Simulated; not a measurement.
The cell below belongs to a search over invented structures; it isn't taken from experiment.

Input and command of a plane-wave DFT calculation:

```yaml
crystal:
  lattice:
    - [4.3983193286, 0.0, 0.0]
    - [0.0, 4.3983193286, 0.0]
    - [0.0, 0.0, 7.350295487]
  atoms:
    - { symbol: Mg, position: [0.0, 0.0, 0.5] }
    - { symbol: I, position: [0.0, 0.5, 0.2710634854] }
    - { symbol: I, position: [0.5, 0.0, 0.7289365146] }
basis:
  ecutwfc: 420
kpoints:
  mp_grid: { grid: [6, 6, 4] }
hamiltonian:
  xc: pbe
scf:
  occupations: { method: fixed }
output:
  forces: true
  stress: true
  eigenvalues: true
relax:
  adjacent_minimum: "off"
  f_tol: 0.001
  max_steps: 60
  cell: { stress_tol: 0.01 }
```

```bash
dft run input.yaml --threads 1 --pin off --max-ram 2048MiB --backend cpu --events-out ev --progress --plain --runs-dir out
```

Processor: Arm Neoverse V1, 1 thread, on a host shared with other jobs.

**Question.** How long does it run, and how much memory does it take?

**Answer.** About 74 s, peak memory 0.38 GiB. It solves 27 bands at 30 k points (after reduction by symmetry) with about 2841 plane waves (on the last cell), in 46 SCF iterations over 7 ionic steps.
